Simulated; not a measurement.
The elements of this relaxed trial crystal are hidden behind letters.

```
lattice vectors (Å)
   4.0277    0.0000    0.0000
  -2.0138    3.4881    0.0000
   0.0000    0.0000   19.8457
fractional positions
X 0.0000 0.0000 0.5000
Z 0.3333 0.6667 0.8310
Z 0.6667 0.3333 0.6628
Z 0.3333 0.6667 0.3372
Z 0.6667 0.3333 0.1690
Z 0.0000 0.0000 0.0000
Q 0.0000 0.0000 0.7450
Q 0.3333 0.6667 0.5729
Q 0.6667 0.3333 0.4271
Q 0.0000 0.0000 0.2550
Q 0.3333 0.6667 0.0850
Q 0.6667 0.3333 0.9150
```

Computed with DFT PBE, scalar-relativistic, plane waves, PAW. Plane waves to 420 eV, a 12×12×2 mesh through Γ for the 12-atom cell and 0.10 eV Gaussian smearing; no spin polarisation.

```
Space group                                 : P-3m1 (No. 164)
Conventional cell                           : a = 4.028 Å, c = 19.846 Å
Volume per atom                             : 23.23 Å³
Density                                     : 6.56 g/cm³
Energy over the elements                    : −0.11 eV/atom
Gap on the 12×12×2 mesh of the 12-atom cell : 0 eV (a metal)
```

Energies are uncorrected and count from the elements' standard states at the same level.

Question: X is an s-block element of period 2, Z is a d-block element of period 4 and Q is a p-block element of period 5. Which elements are they?

Answer: X = Be, Z = Zn, Q = Te, so the formula is BeZn5Te6. Density times volume gives a mean mass of 6.56 × 23.23/1.6605 = 91.8 u per atom, and this set has 91.8 u. Be has 6 Te at 2.74 Å; around Zn on a site of symmetry 3m lie 6 Te at 2.86–2.88 Å; Te on its first site is surrounded by 6 Zn at 2.84–2.88 Å; 4 more sites not described. Other sets within the hints have nearly the same mass, so mass alone doesn't settle it; this one was computed.

These runs have no spin–orbit coupling, which can matter for Te. Symmetry constrained the relaxation, so the result can be a saddle point. Another cell of BeZn5Te6 relaxed alike, in P-4m2, lies 0.32 eV/atom lower, so this cell isn't the stable form at this level.

Wall times with 12 atoms in the input, where recorded: PBE single point, 5.5 s; PBE cell relaxation (3 runs), 28 s to 2.3 min each. They ran on one thread of AMD EPYC 9R45 (Zen 5). Launch command: `dft run input.yaml --threads 1 --pin off --max-ram 2560MiB --backend cpu --events-out ev --progress --plain --runs-dir out`. The times give a sense of scale, and aren't a controlled comparison. The hosts were shared, so the times are rough. The program was a development build.
